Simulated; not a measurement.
**LaAs (rocksalt): a single-point run**

Wanted: a converged single-point run for LaAs (rocksalt), and a check of what comes out. The structure is shown as the input types it.

Computed with an electronic-structure code (DFT PBE, scalar-relativistic, plane waves, PAW, unless a step's input says otherwise).

1 further run of the same task is left out (set aside as unsound or not needed).

## (1) The structure to begin with

The structure is cubic, space group Fm-3m (No. 225). Conventional cell: a = 6.125 Å, b = 6.125 Å, c = 6.125 Å, α = 90.00°, β = 90.00°, γ = 90.00°. La (site symmetry m-3m) has 6 As at 3.06 Å as nearest neighbours. As (site symmetry m-3m) is surrounded by 6 La at 3.06 Å.

Coordinates:

```
La As
1.0
     0.00000    3.06250    3.06250
     3.06250    0.00000    3.06250
     3.06250    3.06250    0.00000
La As
1 1
Direct
  0.50000 0.50000 0.50000
  0.00000 0.00000 0.00000
```

## (2) The run

input.yaml

```yaml
crystal:
  lattice:
    - [0.0, 3.0624999861, 3.0624999861]
    - [3.0624999861, 0.0, 3.0624999861]
    - [3.0624999861, 3.0624999861, 0.0]
  atoms:
    - { symbol: La, position: [0.5, 0.5, 0.5] }
    - { symbol: As, position: [0.0, 0.0, 0.0] }
basis:
  ecutwfc: 420
  ecutrho_ratio: 4
kpoints:
  mp_grid: { grid: [1, 1, 1] }
hamiltonian:
  xc: pbe
scf:
  occupations: { method: gaussian, width: 0.05 }
  max_iter: 50
output:
  forces: true
  stress: true
```

The run is started by

```sh
dft run input.yaml --threads 4 --pin off --max-ram 6144MiB --backend cpu --events-out ev --progress --plain --runs-dir out
```

What it wrote:

```text
Warning: RAYON_NUM_THREADS=4 ignored (pool sized by the plan → 4); use --threads N
Engine: dft, x86_64-unknown-linux-gnu
Pseudopotentials: kind: paw
Pseudopotential: La, paw, valence charge 11, recommended cutoff 420 eV (normal), La.paw
Pseudopotential: As, paw, valence charge 15, recommended cutoff 420 eV (normal), As.paw
Functional definition: PBE
  parameter kappa = 0.804
  parameter beta = 0.06672455060314922
  exchange = pbe_x(kappa = kappa, mu = beta*pi^2/3)
  correlation = pbe_c(beta = beta)
Crystal: 2 atoms, lattice volume = 57.446 Å³
Basis set: ecut = 420 eV, 1139 PW (Γ), exchange–correlation on 60×60×60 points (8 copies of the dense FFT grid, shifted against one another)
Bands: 17, of which v1, the nominal top of the filled ones, is band 13 counted from 1 (12 counted from 0)
Symmetry: 48 space group operations
Space group: Fm-3m (ITA 225), of the structure as read, at distance tolerance 3.9e-5 Å
k-points: 1
Non-local potential: La, projectors of the file, l = 0: 3, l = 1: 2, l = 2: 2, l = 3: 3
Non-local potential: As, projectors of the file, l = 0: 2, l = 1: 2, l = 2: 3, l = 3: 1
PAW form: soft (Blöchl's): semilocal exchange-correlation on the pseudo side does not see the compensation charge
PAW one-centre angular grid: La, 590 points (default); XC on 64 Gauss nodes
PAW one-centre angular grid: As, 590 points (default); XC on 64 Gauss nodes
Initial density: superposition of atomic densities (neutral atoms: chi_scale 0, normalization atom), corrected by the library's trained network
Initial wavefunctions: pseudopotential atomic-orbital guess
Functional: x = pbe(κ = 0.804, μ = 0.2195149727645171), c = pbe(β = 0.06672455060314922)
SCF iter   1: F=—  HF=-11100.445910 eV  |F-HF|=—  |Δ(HF+E_count)|=         —  Δρ=7.39e-2  dr2=3.48e0  ethr=1.77e-3  ⟨swp⟩=4.0  Hψ=70  notcnv=0
preconditioner: auto → none  [insulator: Δε(μ)=1.565 eV  Ē_g=9.887 eV  σ=0.050 eV  W_gap=1.00  n_scr=14 (ndim 8)  ℏωp=18.3 eV  f_vac=0.000  D(μ)=0.00/eV (n_scr^D=0)  ε∞_Penn≈4.4]
SCF iter   2: F=—  HF=-11099.895005 eV  |F-HF|=—  |Δ(HF+E_count)|=   5.51e-1  Δρ=4.16e-2  dr2=2.08e0  ethr=1.77e-3  ⟨swp⟩=4.0  Hψ=46  notcnv=0
SCF iter   3: F=—  HF=-11099.619034 eV  |F-HF|=—  |Δ(HF+E_count)|=   2.76e-1  Δρ=3.72e-2  dr2=1.03e0  ethr=1.77e-3  ⟨swp⟩=3.0  Hψ=41  notcnv=0
SCF iter   4: F=—  HF=-11099.510777 eV  |F-HF|=—  |Δ(HF+E_count)|=   1.08e-1  Δρ=8.05e-3  dr2=2.55e-2  ethr=1.77e-3  ⟨swp⟩=3.0  Hψ=29  notcnv=0
SCF iter   5: F=—  HF=-11099.528893 eV  |F-HF|=—  |Δ(HF+E_count)|=   1.81e-2  Δρ=5.43e-3  dr2=1.99e-2  ethr=9.80e-5  ⟨swp⟩=2.0  Hψ=25  notcnv=0
SCF iter   6: F=—  HF=-11099.528095 eV  |F-HF|=—  |Δ(HF+E_count)|=   7.98e-4  Δρ=1.08e-3  dr2=9.16e-4  ethr=7.67e-5  ⟨swp⟩=2.0  Hψ=24  notcnv=0
SCF iter   7: F=—  HF=-11099.527957 eV  |F-HF|=—  |Δ(HF+E_count)|=   1.38e-4  Δρ=6.92e-5  dr2=3.06e-6  ethr=3.52e-6  ⟨swp⟩=2.0  Hψ=20  notcnv=0
SCF iter   8: F=—  HF=-11099.527895 eV  |F-HF|=—  |Δ(HF+E_count)|=   6.24e-5  Δρ=3.34e-5  dr2=8.06e-7  ethr=1.18e-8  ⟨swp⟩=2.0  Hψ=30  notcnv=0
SCF iter   9: F=-11099.527894 eV  HF=-11099.527894 eV  |F-HF|=7.98e-8  |Δ(HF+E_count)|=   1.18e-7  Δρ=1.03e-5  dr2=8.59e-8  ethr=3.85e-10  ⟨swp⟩=3.0  Hψ=67  notcnv=0
SCF 1 converged in 9 iterations: F = -11099.527894 eV  dr2 = 8.59e-8
SCF converged after 9 iterations
Free energy (F): -11099.527894 eV
Harris-Foulkes:  -11099.527894 eV  (|F-HF|=7.98e-8)
Internal energy: -11099.527894 eV  (E = F + TS)
E sigma→0 (E₀):  -11099.527894 eV
Fermi energy:    11.776669 eV
--- Per-component energies (eV) ---
  E_band       = -210.575297
  E_kinetic    = 308.500336
  E_local      = -2273.059207  (includes V_loc(G=0)·N_el)
  E_nonlocal   = -556.764071
  E_hartree    = 1193.235413
  E_xc         = -217.016919
  E_vxc        = -225.116720  (∫ρ·V_xc dr)
  E_paw        = -7266.967319  (= ΣΔE_a)
  E_vpaw       = 149.395880  (= ΣTr[D̂ρ^β])
  E_aug_tail   = 0.000010  (compensation charges beyond the density's cutoff)
  E_ewald      = -2287.456139
  E_smearing   = -0.000000  (= −TS)
  E_closure    = -0.000000  (closes the sum)
  Σ components = -11099.527894   (vs F -11099.527894, Δ=0.00e0)
--- Forces (eV/Å), atoms counted from 1 ---
  atom   1  La    -0.00000000     0.00000000     0.00000000
  atom   2  As     0.00000000    -0.00000000     0.00000000
  max |Σ_I F_I| component: 1.16e-23 eV/Å
--- Stress (GPa, compression-positive) ---
       24.806699      -0.000000      -0.000000
       -0.000000      24.806699       0.000000
       -0.000000       0.000000      24.806699
  P = ⅓ Tr σ = 24.8067 GPa (248.067 kbar)
```

Wall time 0.28 s (4 threads of Intel Xeon Platinum 8488C (Sapphire Rapids), shared host); peak memory 0.37 GiB.

## (3) Can this be trusted?

This run ends as converged. It gives a pressure of 25 GPa, which is large; a structure far from rest gives such values too, whatever the setting.

Look at the input: kpoints.mp_grid.grid is [1, 1, 1]. The zone is sampled at a single point, which suits only large cells or molecules.

To check: set kpoints.mp_grid.grid to [6, 6, 6].

## (4) Second run, to compare

Besides the cure, the input differs in scf.max_iter, output requests.

input.yaml, as its differences from that of step 2:

```diff
@@ -12,3 +12,3 @@
 kpoints:
-  mp_grid: { grid: [1, 1, 1] }
+  mp_grid: { grid: [6, 6, 6] }
 hamiltonian:
@@ -17,3 +17,2 @@
   occupations: { method: gaussian, width: 0.05 }
-  max_iter: 50
 output:
@@ -21 +20,2 @@
   stress: true
+  eigenvalues: true
```

The run is started by

```sh
dft run input.yaml --threads 4 --pin off --max-ram 6144MiB --backend cpu --events-out ev --progress --plain --runs-dir out
```

The main lines of its log:

```text
[...]
Basis set: ecut = 420 eV, 1139 PW (Γ), exchange–correlation on 60×60×60 points (8 copies of the dense FFT grid, shifted against one another)
[...]
k-points: 16 of 216
[...]
SCF iter   1: F=—  HF=-11109.342676 eV  |F-HF|=—  |Δ(HF+E_count)|=         —  Δρ=1.09e-3  dr2=1.22e-3  ethr=1.77e-3  ⟨swp⟩=4.0  Hψ=1101  notcnv=0
preconditioner: auto → none  [insulator: Δε(μ)=0.254 eV  Ē_g=11.012 eV  σ=0.050 eV  W_gap=1.00  n_scr=14 (ndim 8)  ℏωp=18.3 eV  f_vac=0.000  D(μ)=0.00/eV (n_scr^D=0)  ε∞_Penn≈3.8]
SCF iter   2: F=—  HF=-11109.341943 eV  |F-HF|=—  |Δ(HF+E_count)|=   7.33e-4  Δρ=5.86e-4  dr2=3.56e-4  ethr=4.71e-6  ⟨swp⟩=2.0  Hψ=592  notcnv=0
[...]
SCF iter   5: F=-11109.341881 eV  HF=-11109.341881 eV  |F-HF|=2.10e-8  |Δ(HF+E_count)|=   2.28e-6  Δρ=6.69e-6  dr2=9.68e-9  ethr=2.38e-9  ⟨swp⟩=2.0  Hψ=413  notcnv=0
SCF iter   6: F=-11109.341881 eV  HF=-11109.341881 eV  |F-HF|=7.82e-10  |Δ(HF+E_count)|=   2.30e-8  Δρ=8.01e-7  dr2=3.01e-10  ethr=3.72e-11  ⟨swp⟩=2.2  Hψ=1005  notcnv=0
[...]
SCF converged after 6 iterations
Free energy (F): -11109.341881 eV
[...]
E sigma→0 (E₀):  -11109.341880 eV
[...]
Fermi energy:    10.107928 eV
[...]
  P = ⅓ Tr σ = 2.4388 GPa (24.388 kbar)
[...]
```

Run time: 1.4 s. Hardware: 4 threads of Intel Xeon Platinum 8488C (Sapphire Rapids), shared host; peak memory 0.41 GiB.

| run | ending | energy change | pressure (GPa) | gap (eV) | force (eV/Å) | cycles | time |
| --- | --- | --- | --- | --- | --- | --- | --- |
| first try | converged | +4.91 eV/atom | 24.8 | 0.81 | 0.00 | 9 | 0.28 s |
| second try | converged | 0 | 2.4 | 0.00 | 0.00 | 6 | 1.4 s |

## (5) Summary of results

```
                           quantity                      value
                          first try    converged, 9 SCF cycles
                 fault in the input                one k-point
                         second try    converged, 6 SCF cycles
energy (zero set by the potentials)             -11109.3419 eV
                           pressure                   2.44 GPa
                    gap on the mesh  none (metal on this mesh)
                      largest force                 0.000 eV/Å
```

What this shows: Both runs converge, but the first lies +4.91 eV/atom from the second; on mending, the pressure goes from 24.8 to 2.4 GPa, the gap on the mesh closes (it was 0.81 eV). The second, on usual settings, is the one to trust of the two, though its own convergence isn't tested here.

The gaps are Kohn-Sham values of a semilocal functional, not quasiparticle or optical gaps. Such gaps usually fall short of the measured ones.
